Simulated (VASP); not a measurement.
The system is CdHgSe2.

```
Cd Se Hg
1.0
     4.10951    0.00000    0.00000
     0.00000    4.10951    0.00000
     0.00000    0.00000    5.81172
Cd Se Hg
1 2 1
Direct
  0.00000 0.00000 0.00000
  0.00000 0.50000 0.25000
  0.50000 0.00000 0.75000
  0.50000 0.50000 0.50000
```

The cell was built by a generator and needn't be a form met in nature.

| Property | Result |
| --- | --- |
| Program | VASP 6.6.1 |
| Task | relaxation of cell and atoms |
| Functional | PBE |
| Potentials or basis | VASP PAW PBE potentials, release 64 (Cd, Se, Hg) |
| Cutoff | 600 eV |
| k mesh | 6 × 6 × 4 |
| Occupations | fermi-dirac, width 0.02 eV |
| Spin | no spin polarisation |

At the start: pressure 15.6 GPa; volume 24.54 Å³/atom.

Problem. How do energy, volume and symmetry change on relaxing?

Solution. Over 9 steps the energy falls by 231.8 meV/atom and the volume is 30.37 Å³/atom (+23.8 %); space group P-4m2 (No. 115, to 0.05 Å).

Step by step:
```tsv
step	energy change (eV)	largest force (eV/Å)	pressure (GPa)	volume (Å³)
1	0.0000	0.3173	15.61	98.15
2	-0.7340	0.0318	-3.76	136.18
3	-0.9265	0.0692	0.08	121.24
4	-0.9266	0.0670	-0.09	121.74
5	-0.9270	0.0456	0.01	121.45
6	-0.9271	0.0277	0.09	121.22
7	-0.9273	0.0075	0.02	121.42
8	-0.9273	0.0007	-0.01	121.50
9	-0.9273	0.0002	-0.01	121.49
```

Final structure:
```yaml
crystal:
  lattice:
    - [4.41528, 0.00000, 0.00000]
    - [0.00000, 4.41528, 0.00000]
    - [0.00000, 0.00000, 6.23202]
  atoms:
    - { symbol: Cd, position: [0.00000, 0.00000, 0.00000] }
    - { symbol: Se, position: [0.00000, 0.50000, 0.24672] }
    - { symbol: Se, position: [0.50000, 0.00000, 0.75328] }
    - { symbol: Hg, position: [0.50000, 0.50000, 0.50000] }
```

Caveat: the volume moved by over 15 % at a fixed basis, so the end points are rough.

Run time: the PBE cell relaxation behind this (4 atoms in its input) took 4.3 min (wall time) on one MPI rank of Intel Xeon Platinum 8488C (Sapphire Rapids). The command was `mpirun -np 1 vasp_std > vasp.out`. The host was shared with other jobs.
